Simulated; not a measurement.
Debugging a comparison of enthalpies under pressure of two structures of Hf (the Python package of the program (0.2.0)).

The script, `transition_hf.py`:
```python
# -*- coding: utf-8 -*-
"""Pressure at which two phases of Hf cross."""

import warnings

import dft
import numpy as np

FUNCTIONAL = "pbesol"
ECUT = 450
KSPACING = 0.27
SMEARING = "gaussian"
WIDTH_EV = 0.05


def hcp(a_site, a):
    return (
        dft.Lattice.from_parameters(a, a, 1.633 * a, alpha=90, beta=90, gamma=120)
        .space_group(194)
        .atom(a_site, (1 / 3, 2 / 3, 0.25))
    )


def bcc(A, a):
    return dft.Crystal.bcc(A, a=a)


def compute(name, crystal, pressure=0.0):
    calc = (
        crystal.calculation()
        .functional(FUNCTIONAL)
        .basis(ECUT)
        .kpoints(spacing=KSPACING)
        .occupations(SMEARING, width=WIDTH_EV)  # the run then minimises F = E - TS
    )
    calc = calc.relax(force_tolerance=0.01, max_steps=30, cell=True, pressure=pressure)
    return calc.run(threads=1, backend="cpu")


def volume_per_atom(outcome):
    return abs(np.linalg.det(outcome.lattice.cell_ang)) / len(outcome.lattice.sites)

warnings.simplefilter("ignore")

phases = {}
phases["hcp"] = hcp("Hf", 3.16)
phases["bcc"] = bcc("Hf", 3.55)

# H = E + PV, with 1 eV per cubic angstrom equal to 160.2 GPa
pressures = [0, 5, 10, 20]
enthalpy, volume = {name: [] for name in phases}, {name: [] for name in phases}
for p in pressures:
    for name, crystal in phases.items():
        o = compute(name, crystal, pressure=p)
        volume[name].append(volume_per_atom(o))
        enthalpy[name].append(o.report["energy_sigma0_ev"] / len(o.lattice.sites) + p * volume[name][-1])
gap = np.array(enthalpy["bcc"]) - np.array(enthalpy["hcp"])
rows = [(p, va, vb, 1000 * d) for p, va, vb, d in zip(pressures, volume["hcp"], volume["bcc"], gap)]
print("   P (GPa)  V hcp (A^3/atom)  V bcc (A^3/atom)  H(bcc) - H(hcp) (meV/atom)")
for row in rows:
    print(f"{row[0]:10d}  {row[1]:16.3f}  {row[2]:16.3f}  {row[3]:+26.1f}")
crossings = [p0 - g0 * (p1 - p0) / (g1 - g0) for p0, p1, g0, g1 in zip(pressures, pressures[1:], gap, gap[1:]) if g0 * g1 < 0]
print("crossing near", [round(float(p), 1) for p in crossings], "GPa") if crossings else print("no crossing in this range")
```

```console
$ python transition_hf.py
   P (GPa)  V hcp (A^3/atom)  V bcc (A^3/atom)  H(bcc) - H(hcp) (meV/atom)
         0            21.593            21.277                      +166.8
         5            20.716            20.393                     -1449.8
        10            19.990            19.635                     -3383.5
        20            18.788            18.229                    -10992.2
crossing near [0.5] GPa
```

The script ran to its end, but the result can't be trusted. Why?

The fault: the PV term multiplies GPa by cubic angstrom with no conversion to eV. The correction:

Script `transition_hf.py`:
```python
# -*- coding: utf-8 -*-
"""Pressure at which two phases of Hf cross."""

import warnings

import dft
import numpy as np

FUNCTIONAL = "pbesol"
ECUT = 450
KSPACING = 0.27
SMEARING = "gaussian"
WIDTH_EV = 0.05


def hcp(a_site, a):
    return (
        dft.Lattice.from_parameters(a, a, 1.633 * a, alpha=90, beta=90, gamma=120)
        .space_group(194)
        .atom(a_site, (1 / 3, 2 / 3, 0.25))
    )


def bcc(A, a):
    return dft.Crystal.bcc(A, a=a)


def compute(name, crystal, pressure=0.0):
    calc = (
        crystal.calculation()
        .functional(FUNCTIONAL)
        .basis(ECUT)
        .kpoints(spacing=KSPACING)
        .occupations(SMEARING, width=WIDTH_EV)  # the run then minimises F = E - TS
    )
    calc = calc.relax(force_tolerance=0.01, max_steps=30, cell=True, pressure=pressure)
    return calc.run(threads=1, backend="cpu")


def volume_per_atom(outcome):
    return abs(np.linalg.det(outcome.lattice.cell_ang)) / len(outcome.lattice.sites)

warnings.simplefilter("ignore")

phases = {}
phases["hcp"] = hcp("Hf", 3.16)
phases["bcc"] = bcc("Hf", 3.55)

# H = E + PV, with 1 eV per cubic angstrom equal to 160.2 GPa
pressures = [0, 5, 10, 20]
enthalpy, volume = {name: [] for name in phases}, {name: [] for name in phases}
for p in pressures:
    for name, crystal in phases.items():
        o = compute(name, crystal, pressure=p)
        volume[name].append(volume_per_atom(o))
        enthalpy[name].append(o.report["energy_sigma0_ev"] / len(o.lattice.sites) + p * volume[name][-1] / 160.21766)
gap = np.array(enthalpy["bcc"]) - np.array(enthalpy["hcp"])
rows = [(p, va, vb, 1000 * d) for p, va, vb, d in zip(pressures, volume["hcp"], volume["bcc"], gap)]
print("   P (GPa)  V hcp (A^3/atom)  V bcc (A^3/atom)  H(bcc) - H(hcp) (meV/atom)")
for row in rows:
    print(f"{row[0]:10d}  {row[1]:16.3f}  {row[2]:16.3f}  {row[3]:+26.1f}")
crossings = [p0 - g0 * (p1 - p0) / (g1 - g0) for p0, p1, g0, g1 in zip(pressures, pressures[1:], gap, gap[1:]) if g0 * g1 < 0]
print("crossing near", [round(float(p), 1) for p in crossings], "GPa") if crossings else print("no crossing in this range")
```

The mended script runs so:

`python transition_hf.py` gives:
```text
   P (GPa)  V hcp (A^3/atom)  V bcc (A^3/atom)  H(bcc) - H(hcp) (meV/atom)
         0            21.593            21.277                      +166.8
         5            20.716            20.393                      +156.7
        10            19.990            19.635                      +146.4
        20            18.788            18.229                      +114.2
no crossing in this range
```

Caveats:
- The run is spin-unpolarised.
- At a fixed pressure a relaxation lowers the enthalpy F + PV, while F alone can rise.
- Spin-orbit coupling, which matters for elements this heavy, is left out.
- Only these two structures are compared, at zero temperature and with their symmetry kept; either may be hypothetical, and another phase may be lower than both. Differences under about 40 meV an atom lie within the error of mesh and functional.
- The cells are prototypes set up for this calculation and needn't exist.
- Wall time of the script: 92 s on 1 thread of Arm Neoverse V1 (shared host), peak memory 0.44 GiB.

(A comment or docstring line of the script was reworded after the run, the code is as it ran.)
